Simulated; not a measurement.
The elements of this relaxed trial crystal are hidden behind letters.

```
lattice vectors (Å)
   5.6835    0.0000    0.0000
  -2.8417    4.9221    0.0000
   0.0000    0.0000    2.8606
fractional positions
X 0.0000 0.0000 0.0000
Z 0.5000 0.0000 0.0000
Z 0.0000 0.5000 0.0000
Z 0.5000 0.5000 0.0000
```

The calculation used an electronic-structure code, DFT PBE, scalar-relativistic, plane waves, PAW. The final run on the 4-atom cell used 420 eV, a Γ-centred 12×12×16 mesh, 0.10 eV smearing and no spin polarisation.

| Quantity | Value |
| --- | --- |
| Space group | P6/mmm (No. 191) |
| Conventional cell | a = 5.683 Å, c = 2.861 Å |
| Volume per atom | 20.01 Å³ |
| Density | 2.61 g/cm³ |
| Energy over the elements | +0.11 eV/atom |
| Gap on the 12×12×16 mesh of the 4-atom cell | 0 eV (a metal) |

Energies are uncorrected and count from the elements' standard states at the same level.

Q: X is a d-block element of period 4 and Z is a p-block element of period 3. Which elements are they?

A: X = Sc, Z = Al, so the formula is ScAl3. Density times volume gives a mean mass of 2.61 × 20.01/1.6605 = 31.5 u per atom, and this set has 31.5 u. Among the elements that the hints allow, noble gases aside, only these give it. Sc has 6 Al at 2.84 Å and 2 Sc at 2.86 Å; Al has 2 Sc at 2.84 Å and 6 Al at 2.84–2.86 Å.

A structure relaxed within its symmetry needn't be a true minimum. Another cell of ScAl3 relaxed alike, in Pm-3m, lies 0.56 eV/atom lower, so this cell isn't the stable form at this level.

Wall times with 4 atoms in the input, where recorded: PBE single point (2 runs), 2.5 to 12 s each; PBE cell relaxation (3 runs), 26 to 61 s each. They ran on one thread of Intel Xeon Platinum 8259CL (Skylake/Cascade Lake). The times give a sense of scale, and aren't a controlled comparison. The hosts were shared with other jobs. The program was a development build.
